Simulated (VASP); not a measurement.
# SnO2 in VASP: notebook

One slab, SnO2, is run at these levels: PBE, r2SCAN; tasks: single point.

Program: VASP 6.6.1. These are calculated values, not measurements. Logs are shortened: lines on timing, memory, paths and dates and some standing lists are left out, and cuts for length are marked.

## Step 1: The structure

The cell holds a slab with vacuum, 3 atoms: a = 3.189 Å, b = 3.189 Å, c = 28.534 Å, α = 90.00°, β = 90.00°, γ = 120.00°.

The cell was built by a generator and needn't be a form met in nature.

## Step 2: Single point, PBE

Contents of INCAR:

```
PREC = Accurate ; ENCUT = 520
EDIFF = 1E-7 ; ISMEAR = 0
SIGMA = 0.01 ; LREAL = False
LASPH = True ; NELM = 100
ALGO = Normal ; ISIF = 2
LWAVE = False ; LCHARG = False
LDIPOL = True ; IDIPOL = 3
DIPOL = 0.5 0.5 0.315 ; GGA = PE
NBANDS = 20
```

Contents of KPOINTS:

```
Automatic mesh
0
Gamma
  9 9 1
```

Contents of POSCAR:

```
SnO2
1.0
    3.1889330004      0.0000000000      0.0000000000
   -1.5944665002      2.7616969893      0.0000000000
    0.0000000000      0.0000000000     28.5336526072
Sn O
1 2
Direct
    0.0000000000      0.0000000000      0.3154170314
    0.3333333333      0.6666666667      0.3501534352
    0.6666666667      0.3333333333      0.2806806276
```

Potentials or basis: VASP PAW PBE potentials, release 64 (Sn_d, O).

The run is started by

```sh
cat potpaw_PBE.64/Sn_d/POTCAR potpaw_PBE.64/O/POTCAR > POTCAR
mpirun -np 1 vasp_std > vasp.out
```

OUTCAR:

```text
PREC = Accurate
   ENCUT = 520
   EDIFF = 1E-7
   ISMEAR = 0
   LREAL = False
   LASPH = True
   NELM = 100
   ISIF = 2
   GGA = PE

 ion  position               nearest neighbor table
   1  0.000  0.000  0.315-   2 2.09   3 2.09   2 2.09   3 2.09   2 2.09   3 2.09
   2  0.333  0.667  0.350-   1 2.09   1 2.09   1 2.09
   3  0.667  0.333  0.281-   1 2.09   1 2.09   1 2.09

  LATTYP: Found a hexagonal cell.
 ALAT       =     3.1889330004
 C/A-ratio  =     8.9477115398

  Lattice vectors:

 A1 = (   3.1889330004,   0.0000000000,   0.0000000000)
 A2 = (  -1.5944665002,   2.7616969893,   0.0000000000)
 A3 = (   0.0000000000,   0.0000000000,  28.5336526072)

Analysis of symmetry for initial positions (statically):
=====================================================================
 Subroutine PRICEL returns:
 Original cell was already a primitive cell.

 Routine SETGRP: Setting up the symmetry group for a
 hexagonal supercell.

 Subroutine GETGRP returns: Found 12 space group operations
 (whereof  6 operations were pure point group operations)
 out of a pool of 24 trial point group operations.

The static configuration has the point symmetry C_3v.
 The point group associated with its full space group is D_3d.

Analysis of symmetry for dynamics (positions and initial velocities):
=====================================================================
 Subroutine PRICEL returns:
 Original cell was already a primitive cell.

 Routine SETGRP: Setting up the symmetry group for a
 hexagonal supercell.

 Subroutine GETGRP returns: Found 12 space group operations
 (whereof  6 operations were pure point group operations)
 out of a pool of 24 trial point group operations.

The dynamic configuration has the point symmetry C_3v.
 The point group associated with its full space group is D_3d.

 Subroutine INISYM returns: Found 12 space group operations
 (whereof  6 operations are pure point group operations),
 and found     1 'primitive' translations

----------------------------------------------------------------------------------------

                                     Primitive cell

  volume of cell :     251.2921

  direct lattice vectors                    reciprocal lattice vectors
     3.188933000  0.000000000  0.000000000     0.313584512  0.181048103  0.000000000
    -1.594466500  2.761696989  0.000000000     0.000000000  0.362096205  0.000000000
     0.000000000  0.000000000 28.533652607     0.000000000  0.000000000  0.035046337

[... 78 lines left out ...]
   ISIF   =      2    stress and relaxation
   ISYM   =      2    0-nonsym 1-usesym 2-fastsym
   POTIM  = 0.5000    time-step for ionic-motion
   TEBEG  =    0.0;   TEEND  =   0.0 temperature during run
   PSTRESS=    0.0 pullay stress
   NELECT =      26.0000    total number of electrons
   NUPDOWN=      -1.0000    fix difference up-down
   EMIN   =  10.00;   EMAX   =-10.00  energy-range for DOS
   EFERMI =   0.00;   METHOD = LEGACY
   ISMEAR =     0;   SIGMA  =   0.01  broadening in eV -4-tet -1-fermi 0-gaus
   EFERMI_NEDOS =   21; number of points for ismear=-14 and -15
   IALGO  =     38    algorithm
   IMIX   =      4    mixing-type and parameters
     AMIX     =   0.40;   BMIX     =  1.00
     AMIX_MAG =   1.60;   BMIX_MAG =  1.00
  volume/ion in A,a.u.               =      83.76       565.27
  Fermi-wavevector in a.u.,A,eV,Ry     =   0.768552  1.452352  8.036574  0.590672
  Thomas-Fermi vector in A             =   1.869349
   LORBIT       =      0    0 simple, 1 ext, 2 COOP (PROOUT), +10 PAW based schemes
   GGA     = PE    functional components
   LHFCALC =     F    Hartree Fock is set to
   AEXX    =    0.0000 exact exchange contribution
   IVDW    =     0    specifies the selected vdW correction
   LEPSILON=     F    determine dielectric tensor
   LRPA    =     F    only Hartree local field effects (RPA)
 non-spin polarized calculation
 Gauss-broadening in eV      SIGMA  =   0.01
  energy-cutoff  :      520.00
  volume of cell :      251.29
 maximum number of plane-waves:      6812
 NGX is ok and might be reduce to    24
   NGX = 11   NGY = 11   NGZ =107

 dipolmoment           0.000000      0.000000     -0.000005 electrons x Angstroem

 number of electron      25.9999994 magnetization

 dipolmoment           0.000000      0.000000      0.000000 electrons x Angstroem

 Free energy of the ion-electron system (eV)
  ---------------------------------------------------
  ext. energy  EPLUGINS =         0.00000000
  ---------------------------------------------------
  free energy    TOTEN  =       -18.14080842 eV

  energy without entropy =      -18.14080842  energy(sigma->0) =      -18.14080842

 E-fermi :  -6.2622     XC(G=0):  -1.9912

 val. band max:       -6.3386413098   @ k =   0.2222   0.2222   0.0000
 cond. band min:      -3.4774242760   @ k =   0.0000   0.0000   0.0000
 fundamental gap:      2.8612170338
 Fermi energy:        -6.2621896171

 k-point     1 :       0.0000    0.0000    0.0000
  band No.  band energies     occupation
      1     -26.2352      2.00000
      2     -25.9361      2.00000
      3     -25.9361      2.00000
      4     -25.7141      2.00000
      5     -25.7141      2.00000
      6     -24.2772      2.00000
[... 265 lines left out ...]
     19       6.5930      0.00000
     20       6.5931      0.00000

------------------------ aborting loop because EDIFF is reached ----------------------------------------

 vacuum level on the upper side and lower side of the slab       (xc-potential included)        -0.008        -0.008

  FORCE on cell =-STRESS in cart. coord.  units (eV):
  Direction    XX          YY          ZZ          XY          YZ          ZX
  --------------------------------------------------------------------------------------
  -------------------------------------------------------------------------------------
  Total        2.1716898      2.1716898      1.1215548      0.0000000      0.0000000      0.0000000
  in kB       13.8461675     13.8461675      7.1507615      0.0000000      0.0000000      0.0000000
  external PRESSURE =      11.6143655 kB  Pullay stress =       0.0000000 kB

 VOLUME and BASIS-vectors are now :
 -----------------------------------------------------------------------------
  energy-cutoff  :      520.00
  volume of cell :      251.29
      direct lattice vectors                 reciprocal lattice vectors
     3.188933000  0.000000000  0.000000000     0.313584512  0.181048103  0.000000000
    -1.594466500  2.761696989  0.000000000     0.000000000  0.362096205  0.000000000
     0.000000000  0.000000000 28.533652607     0.000000000  0.000000000  0.035046337

 POSITION                                       TOTAL-FORCE (eV/Angst)
 -----------------------------------------------------------------------------------
      0.00000      0.00000      9.00000        -0.000000     -0.000000     -0.000000
     -0.00000      1.84113      9.99116         0.000000      0.000000      0.593646
      1.59447      0.92057      8.00884         0.000000     -0.000000     -0.593646
 -----------------------------------------------------------------------------------
    total drift:                                0.000000     -0.000000     -0.000046

  FREE ENERGIE OF THE ION-ELECTRON SYSTEM (eV)
  ---------------------------------------------------
  free  energy   TOTEN  =       -18.1408084190 eV

  energy  without entropy=      -18.1408084190  energy(sigma->0) =      -18.14080842

 vacuum level on the upper side and lower side of the slab         1.965         1.965
```

OSZICAR:

```text
N       E                     dE             d eps       ncg     rms          rms(c)
DAV:   1     0.242944517248E+03    0.24294E+03   -0.11634E+04   552   0.107E+03
DAV:   2     0.141391155218E+02   -0.22881E+03   -0.21752E+03   636   0.270E+02
DAV:   3    -0.204270005129E+02   -0.34566E+02   -0.34466E+02   664   0.126E+02
[... 14 lines left out ...]
DAV:  18    -0.181408035346E+02   -0.72838E-05   -0.21703E-07   508   0.258E-03    0.229E-04
DAV:  19    -0.181408066533E+02   -0.31187E-05   -0.44341E-08   512   0.109E-03    0.190E-04
DAV:  20    -0.181408074920E+02   -0.83870E-06   -0.44122E-09   524   0.507E-04    0.576E-05
DAV:  21    -0.181408083226E+02   -0.83057E-06   -0.87542E-09   480   0.342E-04    0.574E-05
DAV:  22    -0.181408084190E+02   -0.96431E-07   -0.55167E-10   512   0.158E-04
   1 F= -.18140808E+02 E0= -.18140808E+02  d E =-.172656E-28
```

Run time: 60 s. Hardware: 1 thread of Intel Xeon Platinum 8375C at 2.90GHz (Ice Lake), shared host; peak memory 0.35 GiB.

Results:

| Property | Result |
| --- | --- |
| Free energy | -18.1408 eV |
| Largest force | 0.594 eV/Å |
| Band gap on the k mesh | 2.86 eV, indirect (least direct gap 3.50 eV) |

Forces in eV/Å, atoms in the order of the input:
```
Sn   0.000  0.000  0.000
O    0.000  0.000  0.594
O    0.000  0.000 -0.594
```

Levels at points of the mesh, in eV from the valence-band top:
```tsv
k point	band 10	band 11	band 12	band 13	band 14	band 15	band 16	band 17
(0.00, 0.00, 0.00)	-1.22	-0.72	-0.72	-0.64	2.86	5.98	8.10	8.11
```

Caveat: spin-orbit coupling is left out, which moves the levels of the heavy elements. A hybrid or GW would open this gap; PBE tends to underestimate it.

## Step 3: Single point, r2SCAN

POSCAR is that of step 2.

Contents of INCAR.step1:

```
PREC = Accurate ; ENCUT = 520
ISMEAR = 0 ; SIGMA = 0.01
LREAL = False ; LASPH = True
NELM = 100 ; LDIPOL = True
IDIPOL = 3 ; DIPOL = 0.5 0.5 0.315
NBANDS = 20 ; GGA = PE
ALGO = Normal ; EDIFF = 1E-4
LWAVE = True ; LCHARG = False
```

Contents of INCAR.step2:

```
PREC = Accurate ; ENCUT = 520
EDIFF = 1E-7 ; ISMEAR = 0
SIGMA = 0.01 ; LREAL = False
LASPH = True ; NELM = 100
ALGO = Normal ; ISIF = 2
LWAVE = False ; LCHARG = True
LDIPOL = True ; IDIPOL = 3
DIPOL = 0.5 0.5 0.315 ; METAGGA = R2SCAN
LMIXTAU = True ; LELF = True
LVHAR = True ; LVACPOTAV = True
NBANDS = 20 ; ISTART = 1
```

Contents of KPOINTS:

```
regular mesh
0
Gamma
  9 9 1
```

Potentials or basis: VASP PAW PBE potentials, release 64 (Sn_d, O).

The run is started by

```sh
cat potpaw_PBE.64/Sn_d/POTCAR potpaw_PBE.64/O/POTCAR > POTCAR
cp INCAR.step1 INCAR
mpirun -np 1 vasp_std > vasp.out
cp INCAR.step2 INCAR
mpirun -np 1 vasp_std > vasp.out
```

OUTCAR:

```text
PREC = Accurate
   ENCUT = 520
   EDIFF = 1E-7
   ISMEAR = 0
   LREAL = False
   LASPH = True
   NELM = 100
   ISIF = 2
   METAGGA = R2SCAN
   ISTART = 1

 ion  position               nearest neighbor table
   1  0.000  0.000  0.315-   2 2.09   3 2.09   2 2.09   3 2.09   2 2.09   3 2.09
   2  0.333  0.667  0.350-   1 2.09   1 2.09   1 2.09
   3  0.667  0.333  0.281-   1 2.09   1 2.09   1 2.09

  LATTYP: Found a hexagonal cell.
 ALAT       =     3.1889330004
 C/A-ratio  =     8.9477115398

  Lattice vectors:

 A1 = (   3.1889330004,   0.0000000000,   0.0000000000)
 A2 = (  -1.5944665002,   2.7616969893,   0.0000000000)
 A3 = (   0.0000000000,   0.0000000000,  28.5336526072)

Analysis of symmetry for initial positions (statically):
=====================================================================
 Subroutine PRICEL returns:
 Original cell was already a primitive cell.

 Routine SETGRP: Setting up the symmetry group for a
 hexagonal supercell.

 Subroutine GETGRP returns: Found 12 space group operations
 (whereof  6 operations were pure point group operations)
 out of a pool of 24 trial point group operations.

The static configuration has the point symmetry C_3v.
 The point group associated with its full space group is D_3d.

Analysis of symmetry for dynamics (positions and initial velocities):
=====================================================================
 Subroutine PRICEL returns:
 Original cell was already a primitive cell.

 Routine SETGRP: Setting up the symmetry group for a
 hexagonal supercell.

 Subroutine GETGRP returns: Found 12 space group operations
 (whereof  6 operations were pure point group operations)
 out of a pool of 24 trial point group operations.

The dynamic configuration has the point symmetry C_3v.
 The point group associated with its full space group is D_3d.

 Subroutine INISYM returns: Found 12 space group operations
 (whereof  6 operations are pure point group operations),
 and found     1 'primitive' translations

----------------------------------------------------------------------------------------

                                     Primitive cell

  volume of cell :     251.2921

  direct lattice vectors                    reciprocal lattice vectors
     3.188933000  0.000000000  0.000000000     0.313584512  0.181048103  0.000000000
    -1.594466500  2.761696989  0.000000000     0.000000000  0.362096205  0.000000000
     0.000000000  0.000000000 28.533652607     0.000000000  0.000000000  0.035046337

  length of vectors
     3.188933000  3.188933000 28.533652607     0.362096205  0.362096205  0.035046337

  position of ions in fractional coordinates (direct lattice)
     0.000000000  0.000000000  0.315417031
     0.333333333  0.666666667  0.350153435
     0.666666667  0.333333333  0.280680628

  ion indices of the primitive-cell ions
   primitive index   ion index
                 1           1
                 2           2
                 3           3

----------------------------------------------------------------------------------------

 KPOINTS: regular mesh
[... 30 lines left out ...]
  0.111111  0.111111  0.000000      6.000000
  0.222222  0.111111  0.000000     12.000000
  0.333333  0.111111  0.000000     12.000000
  0.444444  0.111111  0.000000      6.000000
  0.222222  0.222222  0.000000      6.000000
  0.333333  0.222222  0.000000     12.000000
  0.333333  0.333333  0.000000      2.000000
   k-points           NKPTS =     12   k-points in BZ     NKDIM =     12   number of bands    NBANDS=     20
   number of dos      NEDOS =    301   number of ions     NIONS =      3
   total plane-waves  NPLWV = 124416
   dimension x,y,z NGX =    24 NGY =   24 NGZ =  216
   dimension x,y,z NGXF=    48 NGYF=   48 NGZF=  432
   ions per type =               1   2
   NGX,Y,Z   is equivalent  to a cutoff of  12.51, 12.51, 12.58 a.u.
   NGXF,Y,Z  is equivalent  to a cutoff of  25.02, 25.02, 25.17 a.u.
 SYSTEM =  unknown system
   PREC   = accura    normal or accurate (medium, high low for compatibility)
   ISTART =      1    job   : 0-new  1-cont  2-samecut
   ICHARG =      0    charge: 1-file 2-atom 10-const
   ISPIN  =      1    spin polarized calculation?
   LNONCOLLINEAR =      F non collinear calculations
   LSORBIT =      F    spin-orbit coupling
   LASPH  =      T    aspherical Exc in radial PAW
   ENCUT  =  520.0 eV  38.22 Ry    6.18 a.u.   5.93  5.93 53.05*2*pi/ulx,y,z
   NELM   =    100;   NELMIN=  2; NELMDL=  0     # of ELM steps
   EDIFF  = 0.1E-06   stopping-criterion for ELM
   LREAL  =      F    real-space projection
   EDIFFG = 0.1E-05   stopping-criterion for IOM
   NSW    =      0    number of steps for IOM
   IBRION =     -1    ionic relax: 0-MD 1-quasi-New 2-CG
   NFREE  =      0    steps in history (QN), initial steepest desc. (CG)
   ISIF   =      2    stress and relaxation
   ISYM   =      2    0-nonsym 1-usesym 2-fastsym
   POTIM  = 0.5000    time-step for ionic-motion
   TEBEG  =    0.0;   TEEND  =   0.0 temperature during run
   PSTRESS=    0.0 pullay stress
   NELECT =      26.0000    total number of electrons
   NUPDOWN=      -1.0000    fix difference up-down
   EMIN   =  10.00;   EMAX   =-10.00  energy-range for DOS
   EFERMI =   0.00;   METHOD = LEGACY
   ISMEAR =     0;   SIGMA  =   0.01  broadening in eV -4-tet -1-fermi 0-gaus
   EFERMI_NEDOS =   21; number of points for ismear=-14 and -15
   IALGO  =     38    algorithm
   IMIX   =      4    mixing-type and parameters
     AMIX     =   0.40;   BMIX     =  1.00
     AMIX_MAG =   1.60;   BMIX_MAG =  1.00
  volume/ion in A,a.u.               =      83.76       565.27
  Fermi-wavevector in a.u.,A,eV,Ry     =   0.768552  1.452352  8.036574  0.590672
  Thomas-Fermi vector in A             =   1.869349
   LORBIT       =      0    0 simple, 1 ext, 2 COOP (PROOUT), +10 PAW based schemes
   METAGGA = R2SCAN    functional components
   LHFCALC =     F    Hartree Fock is set to
   AEXX    =    0.0000 exact exchange contribution
   IVDW    =     0    specifies the selected vdW correction
   LEPSILON=     F    determine dielectric tensor
   LRPA    =     F    only Hartree local field effects (RPA)
 non-spin polarized calculation
 Gauss-broadening in eV      SIGMA  =   0.01
  energy-cutoff  :      520.00
  volume of cell :      251.29
 maximum number of plane-waves:      6812
 NGX is ok and might be reduce to    24
   NGX = 11   NGY = 11   NGZ =107

 dipolmoment           0.000000      0.000000      0.000000 electrons x Angstroem

 number of electron      25.9999994 magnetization

 dipolmoment           0.000000      0.000000     -0.000000 electrons x Angstroem

 Free energy of the ion-electron system (eV)
  ---------------------------------------------------
  ext. energy  EPLUGINS =         0.00000000
  ---------------------------------------------------
  free energy    TOTEN  =       -41.58168762 eV

  energy without entropy =      -41.58168762  energy(sigma->0) =      -41.58168762

 E-fermi :  -6.6646     XC(G=0):  -1.9708

 val. band max:       -6.7656627427   @ k =   0.2222   0.2222   0.0000
 cond. band min:      -3.3183310099   @ k =   0.0000   0.0000   0.0000
 fundamental gap:      3.4473317329
 Fermi energy:        -6.6645749755

 k-point     1 :       0.0000    0.0000    0.0000
  band No.  band energies     occupation
      1     -27.2361      2.00000
      2     -26.8731      2.00000
      3     -26.8731      2.00000
      4     -26.6103      2.00000
      5     -26.6103      2.00000
      6     -25.4985      2.00000
[... 265 lines left out ...]
     19       7.0892      0.00000
     20       7.0912      0.00000

------------------------ aborting loop because EDIFF is reached ----------------------------------------

 vacuum level on the upper side and lower side of the slab       (xc-potential included)        -0.017        -0.016

  FORCE on cell =-STRESS in cart. coord.  units (eV):
  Direction    XX          YY          ZZ          XY          YZ          ZX
  --------------------------------------------------------------------------------------
  -------------------------------------------------------------------------------------
  Total        0.3703996      0.3703996      0.1136666      0.0000000      0.0000000      0.0000000
  in kB        2.3615783      2.3615783      0.7247109      0.0000000      0.0000000      0.0000000
  external PRESSURE =       1.8159558 kB  Pullay stress =       0.0000000 kB

 VOLUME and BASIS-vectors are now :
 -----------------------------------------------------------------------------
  energy-cutoff  :      520.00
  volume of cell :      251.29
      direct lattice vectors                 reciprocal lattice vectors
     3.188933000  0.000000000  0.000000000     0.313584512  0.181048103  0.000000000
    -1.594466500  2.761696989  0.000000000     0.000000000  0.362096205  0.000000000
     0.000000000  0.000000000 28.533652607     0.000000000  0.000000000  0.035046337

 POSITION                                       TOTAL-FORCE (eV/Angst)
 -----------------------------------------------------------------------------------
      0.00000      0.00000      9.00000         0.000000      0.000000      0.000000
     -0.00000      1.84113      9.99116         0.000000     -0.000000      0.088519
      1.59447      0.92057      8.00884        -0.000000      0.000000     -0.088519
 -----------------------------------------------------------------------------------
    total drift:                                0.000000     -0.000000     -0.001053

  FREE ENERGIE OF THE ION-ELECTRON SYSTEM (eV)
  ---------------------------------------------------
  free  energy   TOTEN  =       -41.5816876157 eV

  energy  without entropy=      -41.5816876157  energy(sigma->0) =      -41.58168762

 vacuum level on the upper side and lower side of the slab         1.976         1.976
```

Run time: 4 min. Hardware: 1 thread of Intel Xeon Platinum 8375C at 2.90GHz (Ice Lake), shared host; peak memory 0.4 GiB.

Results:

```yaml
Free_energy: -41.5817 eV
Largest_force: 0.089 eV/Å
Band_gap_on_the_k_mesh: 3.45 eV, indirect (least direct gap 4.08 eV)
Ionisation_potential_of_the_upper_face: 8.74 eV
```

Forces in eV/Å, atoms in the order of the input:
```
Sn   0.000  0.000  0.000
O    0.000  0.000  0.089
O    0.000  0.000 -0.089
```

Caveat: the PAW data sets were made with another functional, which shifts forces and pressure a little; spin-orbit coupling is left out, which moves the levels of the heavy elements. r2SCAN opens gaps a little over a GGA but as a rule still falls short of measured ones.
